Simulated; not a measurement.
Level of theory: DFT PBE, scalar-relativistic, plane waves, PAW. All cells share a 420 eV cutoff and Γ-centred k meshes spaced at most about 0.3 Å⁻¹ (about 0.25 or finer for metals, 2π included). No spin polarisation.

These are static total energies at zero pressure.

Two forms of SnC2 were relaxed alike.

1.

```xyz
3
Lattice="3.3662 0.0000 0.0000 -1.6831 2.9152 0.0000 0.0000 0.0000 4.1721" Properties=species:S:1:pos:R:3 pbc="T T T"
Sn    0.0000    0.0000    0.0000
C     1.6831    0.9717    2.7423
C     1.6831    0.9717    1.4299
```

2.

```xyz
6
Lattice="5.3510 0.0000 0.0000 0.0000 5.3510 0.0000 0.0000 0.0000 3.3668" Properties=species:S:1:pos:R:3 pbc="T T T"
Sn    2.6755    2.6755    0.0000
Sn    0.0000    0.0000    0.0000
C     4.8959    3.1306    0.0000
C     0.4551    2.2204    0.0000
C     3.1306    0.4551    0.0000
C     2.2204    4.8959    0.0000
```

Problem. Which would you expect to be lower, and how large is the difference?

Solution. Cell 1 is lower, by 15 meV/atom. Cell 1 has space group P-6m2 (No. 187), 13.6 Å³/atom and no gap on its mesh; cell 2 has space group P4/mbm (No. 127), 16.1 Å³/atom and no gap. Counting C atoms around Sn (those within 1.25 times the shortest such distance or 1.15 times the sum of covalent radii), cell 1 has Sn 6 and cell 2 has Sn 4. Cell 1 and cell 2 both hold C–C pairs. The denser one is the lower, and pressure would at first widen the difference. Even the lower one lies +1.14 eV/atom against the reference forms of the elements (uncorrected), so neither is stable at this level. Both come from invented guesses. Shaken at random and relaxed again, cell 1 came back. The lowest form computed isn't among them: it has space group I4_1/amd (No. 141), 13.6 Å³/atom and lies 6 meV/atom below the best shown.

The k mesh leaves some 4 meV/atom of noise in the energy of each metallic cell. Cells without such a test can be saddle points. Some candidate types were left out of the draw beforehand, so a known form may be missing.
